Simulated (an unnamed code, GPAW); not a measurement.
## A script for SrCd$_{2}$P$_{2}$ (GLLB-SC)

These are simulated results from GPAW 26.7.0, not measurements. The cell was built from a prototype and was relaxed with r2SCAN in plane waves (unnamed code). It may be hypothetical. All runs are without spin polarisation.

The symmetry is P-3m1 (No. 164, trigonal); a = 4.356 Å, c = 7.300 Å in the conventional setting, 23.99 Å³ an atom. Around Sr lie 6 P at 3.13 Å; around Cd lie 4 P at 2.64–2.78 Å; around P lie 4 Cd at 2.64–2.78 Å and 3 Sr at 3.13 Å.

GLLB-SC is a model potential. Its fundamental gap is the Kohn-Sham gap plus a derivative discontinuity, which the script evaluates at the band edges among the listed k points. Its total energy isn't variational and serves nothing here.

Input script:

```python
import json
from ase import Atoms
from gpaw import GPAW, PW, FermiDirac

atoms = Atoms(['Sr', 'Cd', 'Cd', 'P', 'P'],
              cell=[[4.35625403, 0.0, 0.0], [-2.17812701, 3.77262665, 0.0], [0.0, 0.0, 7.30004014]],
              scaled_positions=[[0.0, 0.0, 0.0], [0.333333333, 0.666666667, 0.634835636], [0.666666667, 0.333333333, 0.365164364], [0.333333333, 0.666666667, 0.254406318], [0.666666667, 0.333333333, 0.745593682]],
              pbc=True)
calc = GPAW(mode=PW(400), xc='GLLBSC', kpts={'size': (6, 6, 2), 'gamma': True},
            occupations=FermiDirac(0.02), maxiter=100, legacy_gpaw=True, txt='gpaw.txt')
atoms.calc = calc
res = {'energy': atoms.get_potential_energy(force_consistent=True)}
res['electrons'] = calc.get_number_of_electrons()
res['k'] = calc.get_ibz_k_points().tolist()
res['levels'] = [calc.get_eigenvalues(kpt=i).tolist() for i in range(len(res['k']))]
points = [[0.0, 0.0, 0.0], [0.5, 0.0, 0.0], [0.333333, 0.333333, 0.0], [0.0, 0.0, 0.5], [0.5, 0.0, 0.5], [0.333333, 0.333333, 0.5]]
bands = calc.fixed_density(kpts=points, symmetry='off', nbands=round(res['electrons']) // 2 + 6, convergence={'bands': -2}, txt='bands.txt')
res['points'] = [bands.get_eigenvalues(kpt=i).tolist() for i in range(len(points))]
homo, lumo = bands.get_homo_lumo()
potential = calc.hamiltonian.xc.response.calculate_discontinuity_potential(homo, lumo)
res['discontinuity'] = bands.hamiltonian.xc.response.calculate_discontinuity(potential)
json.dump(res, open('results.json', 'w'))
print('free energy (eV):', round(res['energy'], 5))
```

Command: `python run.py`.

The log gpaw.txt, trimmed of paths, versions and times, then the last line on the terminal. An iter line gives the energy in eV and the logarithms of the changes of orbitals (plane waves alone) and density (c: converged):

```
___ ___ ___ _ _ _
 |   |   |_  | | | |

 | | | | | . | | | |

 |__ |  _|___|_____|  26.7.0
 |___|_|

Input parameters:
  kpts: {gamma: True,
         size: (6, 6, 2)}
  maxiter: 100
  mode: {ecut: 400.0,
         name: pw}
  occupations: {fixmagmom: False,
                name: fermi-dirac,
                width: 0.02}
  xc: GLLBSC

System changes: positions, numbers, cell, pbc, initial_charges, initial_magmoms

Initialize ...

species:
  Sr:
    name:    Strontium
    Z:       38.0
    valence: 10
    core:    28
    charge:  0.0  # [|e|]
    compensation charges:
      type: gauss
      rc: 0.40  # [Å]
      lmax: 2
    cutoffs:
      filter: 2.39  # [Å]
      core: 1.82  # [Å]
    projectors
    | kind |    occ | energy [eV] | rcut [Å] |

    |------|--------|-------------|----------|

    |   4s |  2.000 |     -40.757 |    1.291 |

    |   5s |  2.000 |      -5.012 |    1.291 |

    |   4p |  6.000 |     -22.709 |    1.291 |

    |    p |        |       4.502 |    1.291 |

    |    d |        |       0.000 |    1.254 |

    Using partial waves for Sr as LCAO basis

  Cd:
    name:    Cadmium
    Z:       48.0
    valence: 12
    core:    36
    charge:  0.0  # [|e|]
    compensation charges:
      type: gauss
      rc: 0.38  # [Å]
      lmax: 2
    cutoffs:
      filter: 2.12  # [Å]
      core: 2.62  # [Å]
    projectors
    | kind |    occ | energy [eV] | rcut [Å] |

    |------|--------|-------------|----------|

    |   5s |  2.000 |      -8.047 |    1.191 |

    |   5p |  0.000 |      -3.235 |    1.228 |

    |   4d | 10.000 |     -14.478 |    1.164 |

    |    s |        |      19.165 |    1.191 |

    |    p |        |      23.976 |    1.228 |

    |    d |        |      12.733 |    1.164 |

    Using partial waves for Cd as LCAO basis

  P:
    name:    Phosphorus
    Z:       15.0
    valence: 5
    core:    10
    charge:  0.0  # [|e|]
    compensation charges:
      type: gauss
      rc: 0.30  # [Å]
      lmax: 2
    cutoffs:
      filter: 1.69  # [Å]
      core: 1.81  # [Å]
    projectors
    | kind |    occ | energy [eV] | rcut [Å] |

    |------|--------|-------------|----------|

    |   3s |  2.000 |     -16.108 |    0.953 |

    |   3p |  3.000 |      -7.835 |    0.953 |

    |    s |        |      11.103 |    0.953 |

    |    p |        |      19.376 |    0.953 |

    |    d |        |       0.000 |    0.953 |

    Using partial waves for P as LCAO basis

Reference energy: -409220.764895  # eV

Spin-paired calculation

Convergence criteria:
 Maximum [total energy] change in last 3 cyles: 0.0005 eV / valence electron
 Maximum integral of absolute [dens]ity change: 0.0001 electrons / valence electron
 Maximum integral of absolute [eigenst]ate change: 4e-08 eV^2 / valence electron
 Maximum number of scf [iter]ations: 100
 (Square brackets indicate name in SCF output, whereas a 'c' in
 the SCF output indicates the quantity has converged.)

Symmetries present (total): 2

  ( 1  0  0)  (-1  0  0)
  ( 0  1  0)  ( 0 -1  0)
  ( 0  0  1)  ( 0  0 -1)

72 k-points: 6 x 6 x 2 Monkhorst-Pack grid + [1/12,1/12,1/4]
40 k-points in the irreducible part of the Brillouin zone
       k-points in crystal coordinates                weights
   0:     0.00000000    0.00000000    0.00000000          1/72
   1:     0.00000000    0.00000000    0.50000000          1/72
   2:     0.00000000    0.16666667    0.00000000          2/72
   3:     0.00000000    0.16666667    0.50000000          2/72
   4:     0.00000000    0.33333333    0.00000000          2/72
   5:     0.00000000    0.33333333    0.50000000          2/72
   6:     0.00000000    0.50000000    0.00000000          1/72
   7:     0.00000000    0.50000000    0.50000000          1/72
   8:     0.16666667   -0.33333333    0.00000000          2/72
   9:     0.16666667   -0.33333333    0.50000000          2/72
          ...
  39:     0.50000000    0.50000000    0.50000000          1/72

Wave functions: Plane wave expansion
  Cutoff energy: 400.000 eV
  Number of coefficients (min, max): 2160, 2208
  Pulay-stress correction: 0.000000 eV/Ang^3 (de/decut=0.000000)
  Using FFTW library
  ScaLapack parameters: grid=1x1, blocksize=None
  Wavefunction extrapolation:
    Improved wavefunction reuse through dual PAW basis

Occupation numbers: Fermi-Dirac:
  width: 0.0200  # eV

Eigensolver
   Davidson(niter=2)

Densities:
  Coarse grid: 21*21*35 grid
  Fine grid: 42*42*70 grid
  Total Charge: 0.000000

Density mixing:
  Method: separate
  Backend: msr1
  Linear mixing parameter: 0.05
  old densities: 10
  Width of damping distribution: 1.1
  Damping of long wavelength oscillations: 20

Hamiltonian:
  XC and Coulomb potentials evaluated on a 42*42*70 grid
  Using the GLLBSC Exchange-Correlation functional
  External potential:
    NoExternalPotential

XC parameters: GLLBSC functional being used consists of
  -----------------------------------------------------------------------
  | Weight | Module     | Description                                   |

  -----------------------------------------------------------------------
  |  1.000 | SCREENING  | GGA_X_PBE_SOL with 2 nearest neighbor stencil |

  |  1.000 | RESPONSE   | eps=0.0500 eV                                 |

  |  1.000 | XC         | GGA_C_PBE_SOL with 2 nearest neighbor stencil |

  -----------------------------------------------------------------------

Total number of cores used: 1

Number of atoms: 5
Number of atomic orbitals: 31
Number of bands in calculation: 31
Number of valence electrons: 44
Bands to converge: occupied

... initialized

Initializing position-dependent things.

Density initialized from atomic densities
Creating initial wave functions:
  31 bands from LCAO basis set
Positions:
   0 Sr     0.000000    0.000000    0.000000    ( 0.0000,  0.0000,  0.0000)
   1 Cd     0.000000    2.515084    4.634326    ( 0.0000,  0.0000,  0.0000)
   2 Cd     2.178127    1.257542    2.665715    ( 0.0000,  0.0000,  0.0000)
   3 P      0.000000    2.515084    1.857176    ( 0.0000,  0.0000,  0.0000)
   4 P      2.178127    1.257542    5.442864    ( 0.0000,  0.0000,  0.0000)

Unit cell:
           periodic     x           y           z      points  spacing
  1. axis:    yes    4.356254    0.000000    0.000000    21     0.1796
  2. axis:    yes   -2.178127    3.772627    0.000000    21     0.1796
  3. axis:    yes    0.000000    0.000000    7.300040    35     0.2086

  Lengths:   4.356254   4.356254   7.300040
  Angles:   90.000000  90.000000 120.000000

Effective grid spacing dv^(1/3) = 0.1981

iter:   1   -21.179669
iter:   2   -20.778159   -0.84  -1.13
iter:   3   -40.844538   +0.20  -1.08
iter:   4   -19.870330   +0.09  -1.00
iter:   5   -19.113834   -1.37  -1.11
iter:   6   -18.947053   -2.37  -1.32
iter:   7   -18.732621   -2.15  -1.37
iter:   8   -18.732443   -2.74  -1.66
iter:   9   -18.799902   -2.69  -1.94
iter:  10   -18.805003   -3.92  -2.95
iter:  11   -18.790298c  -4.61  -2.95
iter:  12   -18.790257c  -5.35  -3.37
iter:  13   -18.787176c  -6.08  -3.91
iter:  14   -18.786961c  -7.04  -4.09c
iter:  15   -18.787122c  -7.66c -4.29c

Converged after 15 iterations.

Energy contributions relative to reference atoms: (reference = -409220.764895)

Kinetic:       +106.442855
Potential:      -93.709630
External:        +0.000000
XC:             -31.665435
Entropy (-ST):   -0.000000
Local:           +0.145089
SIC:             +0.000000
--------------------------
Free energy:    -18.787122
Extrapolated:   -18.787122

GLLBSC response reference energy: 5.16581 eV (from HOMO)

Showing only first 2 kpts
 Kpt  Band  Eigenvalues  Occupancy
  0    20      5.16553    2.00000
  0    21      5.16553    2.00000
  0    22      6.34037    0.00000
  0    23      6.34072    0.00000

  1    20      4.59687    2.00000
  1    21      4.59687    2.00000
  1    22      6.35948    0.00000
  1    23      7.28176    0.00000

Fermi level: 5.92724

Gap: 1.175 eV
Transition (v -> c):
  (s=0, k=0, n=21, [0.00, 0.00, 0.00]) -> (s=0, k=0, n=22, [0.00, 0.00, 0.00])
No difference between direct/indirect transitions

free energy (eV): -18.78712
```

The gap in the log is over the mesh alone; results.json adds the listed points. GLLB-SC gives a gap of 1.68 eV (1.175 eV Kohn-Sham over the listed points plus 0.503 eV discontinuity). On the same cell, plane-wave PBE (unnamed code, 12×12×4 k points and the special points) gives a gap of 0.76 eV and r2SCAN a gap of 1.22 eV; on shared hosts these took about 8.6 and 18 core-seconds on the 5-atom cell. Semilocal gaps usually lie below measured ones.

The runs are scalar-relativistic, without spin-orbit coupling.
